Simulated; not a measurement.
## ZnO: rattling a relaxed structure

The structure comes from a generated guess, relaxed at this level; another structure or a mixture of phases may lie lower.

These are results of DFT PBE, scalar-relativistic, plane waves, PAW, not measurements. Settings: cutoff 420 eV, Γ-centred mesh 8×8×8 on the computed 8-atom cell, Gaussian smearing of 0.02 eV; no spin polarisation.

The cell below (8 atoms, space group I4/mcm (No. 140)) is relaxed within its symmetry.

```
Zn O
1.0
    -3.41732    3.41732    2.26278
     3.41732   -3.41732    2.26278
     3.41732    3.41732   -2.26278
Zn O
4 4
Cartesian
  2.3904 -1.0269 2.2628
  1.0269 4.4442 0.0000
  1.0269 2.3904 2.2628
  2.3904 1.0269 0.0000
  1.0145 2.4028 0.0000
  2.4028 1.0145 2.2628
  -1.0145 2.4028 2.2628
  4.4318 1.0145 0.0000
```

For the test it was strained at random (σ = 1.5 % a component), the atoms were moved at random (σ = 0.15 Å), and all was relaxed again on a coarse 4×4×4 mesh (in the run’s order of axes) with 0.10 eV smearing, with no symmetry imposed.

Question: Does it come back?

Answer: It doesn't return. The energy falls by 67 meV/atom on that mesh, the volume changes by 4.5 %, and the end has space group I4cm (No. 108) at a loose tolerance. Relaxed again on an 8×8×8 mesh with 0.02 eV smearing, the new structure lies 67 meV/atom below the first (mesh in the axes of the run's cell; the cell below is made exact in the group named). Space group I4cm (No. 108), tetragonal, a = 6.463 Å, c = 5.286 Å. Around Zn lie 4 O at 1.93–2.05 Å; around O lie 4 Zn at 1.93–2.05 Å.

```
Zn O
1.0
    -3.23128    3.23128    2.64307
     3.23128   -3.23128    2.64307
     3.23128    3.23128   -2.64307
Zn O
4 4
Direct
  0.41044 0.91044 0.19840
  0.71205 0.21205 0.80160
  0.91044 0.71205 0.50000
  0.21205 0.41044 0.50000
  0.28869 0.08958 0.50000
  0.58958 0.78869 0.50000
  0.78869 0.28869 0.19911
  0.08958 0.58958 0.80089
```

Wall time of the runs with 8 atoms in the input, where recorded: PBE single point, 4.3 s; PBE cell relaxation (3 runs), 1.7 to 4 min each. They ran on one thread of Arm Neoverse V2. Launch command: `dft run input.yaml --threads 1 --pin off --max-ram 2560MiB --backend cpu --events-out ev --progress --plain --runs-dir out`. The times give a sense of scale, and aren't a controlled comparison. The hosts were shared, and the program was a development build.
